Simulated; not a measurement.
## Cd₃SnS₄ polymorphs, one row open

These are results of an electronic-structure code, DFT PBE, scalar-relativistic, plane waves, PAW, not measurements. All cells share a 420 eV cutoff and Γ-centred k meshes spaced about 0.3 Å⁻¹ or finer (0.25 for metals, 2π included). No spin polarisation.

All energies are static (0 K, no zero-point motion). Rows are sorted by volume; energies count from the lowest form computed. Coordination counts S atoms around Cd and Sn (those within 1.25 times the shortest such distance or 1.15 times the sum of covalent radii). The table shows 5 of 6 forms computed.

```tsv
row	form	source	atoms	coordination	V (Å³/atom)	gap on mesh (eV)	ΔE (meV/atom)
1	Pm-3m	invented	8	Cd 6, Sn 6	21.7	0	33
2	I4/mmm	invented	8	Cd 6, Sn 6	21.7	0	29
3	Pmmm	invented	8	Cd 6, Sn 6	21.7	0	?
4	P4/mmm	invented	8	Cd 6, Sn 6	21.8	0	34
5	I-42m	invented	8	Cd 4, Sn 4	28.0	1.33	0
```

The cell of row 3:

```cif
data_structure
_symmetry_space_group_name_H-M 'P 1'
_symmetry_Int_Tables_number 1
_cell_length_a 3.9440
_cell_length_b 5.6041
_cell_length_c 7.8690
_cell_angle_alpha 90.000
_cell_angle_beta 90.000
_cell_angle_gamma 90.000
_cell_volume 173.92
loop_
_atom_site_label
_atom_site_type_symbol
_atom_site_fract_x
_atom_site_fract_y
_atom_site_fract_z
_atom_site_occupancy
Cd1 Cd 0.50000 0.50000 0.25535 1
Cd2 Cd 0.00000 0.00000 0.50000 1
Cd3 Cd 0.50000 0.50000 0.74465 1
Sn1 Sn 0.00000 0.00000 0.00000 1
S1 S 0.00000 0.50000 0.50000 1
S2 S 0.50000 0.00000 0.73848 1
S3 S 0.00000 0.50000 0.00000 1
S4 S 0.50000 0.00000 0.26152 1
```

Task: How far above the lowest form does the open row lie?

Result: 31 meV/atom, which puts it level, within the accuracy, with row 2 and level, within the accuracy, with row 1. Counting S atoms around Cd and Sn, row 3 has Cd 6, Sn 6 and the lowest form (row 5) has Cd 4, Sn 4.

An observed structure of this formula, if there is one, may be missing.

For metals, differences of a few meV/atom aren't resolved. Kohn–Sham gaps at this level usually fall short of measured ones. Cells relaxed within their symmetry can be saddle points. Some types were kept out of the candidates beforehand, so the set may lack a known form.

Wall-clock times, where recorded: PBE cell relaxation (12 runs, 8 atoms), 29 s to 8 min each on one thread; PBE phonon run, 30 min on 3 threads. They ran on Intel Xeon at 2.5 GHz (Skylake/Cascade Lake). Launch command of the longest: `dft run input.yaml --threads 3 --pin off --max-ram 7680MiB --backend cpu --events-out ev --progress --plain --runs-dir out`. This isn't a like-for-like benchmark. The hosts were shared with other jobs. The program was a development build.
